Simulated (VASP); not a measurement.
# Be, band structure: which settings are enough?

Be, P6_3/mmc (no. 194), 2 atoms in the cell. PBE; PAW potentials Be (PBE set). VASP 6.6.1.

Wanted: band energies at the path's corners within 0.02 eV.

What the run is for: bands; Route: KPOINTS_OPT.

Caution: the series after EDIFF ran at its loose choice, so their scatter is partly unfinished convergence.

Band energies at the path's corners: the two highest filled and two next bands alone, counted from the Fermi level of the mesh, whose own shifts they hold.

POSCAR:
```
Be
1.0
    2.2853000000      0.0000000000      0.0000000000
   -1.1426500000      1.9791278553      0.0000000000
    0.0000000000      0.0000000000      3.5842000000
Be
2
Direct
    0.6666666667      0.3333333333      0.7500000000
    0.3333333333      0.6666666667      0.2500000000
```

The series start from Plane-wave cutoff (eV): 290; Smearing width (eV): 0.1; k-point mesh: 15 × 15 × 8; Electronic threshold (eV): 1e-6; Precision mode (PREC): Accurate; Bands in all (NBANDS): 17; Aspherical gradient terms in the spheres (LASPH): yes. Each series keeps the choices made before it, and each single choice may use up half of a tolerance.

## Plane-wave cutoff (eV)

| Plane-wave cutoff (eV) | Band energies at the path's corners, largest deviation (eV) | Time (s) |
|---|---|---|
| 200 | 0.114 | 4.8 |
| 250 | 0.021 | 5.0 |
| 290 | 0.004 | 7.1 |
| 320 | 0.001 | 7.2 |
| 400 | 0.001 | 7.6 |
| 500 (reference) | 0.000 | 15 |

Chosen: 290, the loosest value from which every tighter one stays within half of the tolerance.

## Smearing width (eV)

| Smearing width (eV) | Band energies at the path's corners, largest deviation (eV) | Time (s) |
|---|---|---|
| 0.4 | 0.109 | 7.0 |
| 0.3 | 0.078 | 7.1 |
| 0.2 | 0.044 | 6.9 |
| 0.15 | 0.031 | 7.1 |
| 0.1 | 0.019 | 7.1 |
| 0.05 (reference) | 0.000 | 7.3 |

Chosen: 0.05; the next looser run is off by more than half of the tolerance, so convergence isn't shown beyond this value.

These runs use the 15 × 15 × 8 mesh, and narrower widths need denser meshes.

## k-point mesh

| k-point mesh | Band energies at the path's corners, largest deviation (eV) | Time (s) |
|---|---|---|
| 6 × 6 × 3 | 0.959 | 3.1 |
| 8 × 8 × 4 | 0.597 | 3.6 |
| 10 × 10 × 6 | 0.215 | 4.1 |
| 12 × 12 × 7 | 0.292 | 4.6 |
| 15 × 15 × 8 | 0.206 | 7.3 |
| 18 × 18 × 10 | 0.019 | 9.2 |
| 22 × 22 × 12 (reference) | 0.000 | 13 |

Chosen: 22 × 22 × 12; the next looser run is off by more than half of the tolerance, so convergence isn't shown beyond this value.

## Electronic threshold (eV)

| Electronic threshold (eV) | Band energies at the path's corners, largest deviation (eV) | Time (s) |
|---|---|---|
| 0.001 | 0.001 | 12 |
| 0.0001 | 0.001 | 12 |
| 1e-5 | 0.000 | 13 |
| 1e-6 | 0.000 | 13 |
| 1e-7 (reference) | 0.000 | 16 |

Chosen: 0.001.

## Precision mode (PREC)

| Precision mode (PREC) | Band energies at the path's corners, largest deviation (eV) | Time (s) |
|---|---|---|
| SingleN | 0.000 | 7.5 |
| Normal | 0.000 | 7.5 |
| Accurate (reference) | 0.000 | 12 |

Chosen: SingleN.

## Bands in all (NBANDS)

| Bands in all (NBANDS) | Band energies at the path's corners, largest deviation (eV) | Time (s) |
|---|---|---|
| 7 | 0.000 | 3.3 |
| 8 | 0.000 | 3.6 |
| 9 | 0.000 | 4.3 |
| 11 | 0.000 | 4.9 |
| 17 | 0.000 | 7.5 |
| 27 (reference) | 0.000 | 11 |

Chosen: 7.

## Aspherical gradient terms in the spheres (LASPH)

| Aspherical gradient terms in the spheres (LASPH) | Band energies at the path's corners, largest deviation (eV) | Time (s) |
|---|---|---|
| yes | 0.000 | 3.3 |
| no | 0.001 | 3.2 |

Chosen: yes; no other choice that stays within half of the tolerance saves 30 % of the time.

## All choices together

| Input | Band energies at the path's corners, largest deviation (eV) | Time (s) |
|---|---|---|
| the program's defaults (naive) | 0.266 | 1.7 |
| chosen settings | 0.003 | 3.3 |
| reference settings throughout | 0.000 | 55 |

The chosen settings stay within the tolerance of the reference run, but the reference itself isn't shown to be converged in: Smearing width (eV), k-point mesh.

## The input

INCAR:
```
SYSTEM = Be
ALGO = Normal
EDIFF = 0.001
ENCUT = 290
GGA = PE
GGA_COMPAT = .False.
ISMEAR = 1
LASPH = .True.
LCHARG = .False.
LREAL = .False.
LWAVE = .False.
NBANDS = 7
NELM = 120
PREC = SingleN
SIGMA = 0.05
```

KPOINTS:
```
Automatic mesh
0
Gamma
  22 22 12
  0 0 0
```

KPOINTS_OPT:
```
path GMKGALHA,LM,KH
12
line-mode
reciprocal
 0.0000000000  0.0000000000  0.0000000000  G
 0.5000000000  0.0000000000  0.0000000000  M

 0.5000000000  0.0000000000  0.0000000000  M
 0.3333333333  0.3333333333  0.0000000000  K

 0.3333333333  0.3333333333  0.0000000000  K
 0.0000000000  0.0000000000  0.0000000000  G

 0.0000000000  0.0000000000  0.0000000000  G
 0.0000000000  0.0000000000  0.5000000000  A

 0.0000000000  0.0000000000  0.5000000000  A
 0.5000000000  0.0000000000  0.5000000000  L

 0.5000000000  0.0000000000  0.5000000000  L
 0.3333333333  0.3333333333  0.5000000000  H

 0.3333333333  0.3333333333  0.5000000000  H
 0.0000000000  0.0000000000  0.5000000000  A

 0.5000000000  0.0000000000  0.5000000000  L
 0.5000000000  0.0000000000  0.0000000000  M

 0.3333333333  0.3333333333  0.0000000000  K
 0.3333333333  0.3333333333  0.5000000000  H
```

Commands:
```
cat potpaw_PBE.64/Be/POTCAR > POTCAR
mpirun -np 1 vasp_std > vasp.out
```

The chosen input took VASP 6.6.1 3.3 s on 1 core (Intel Xeon 6975P-C (Granite Rapids)), a shared host.
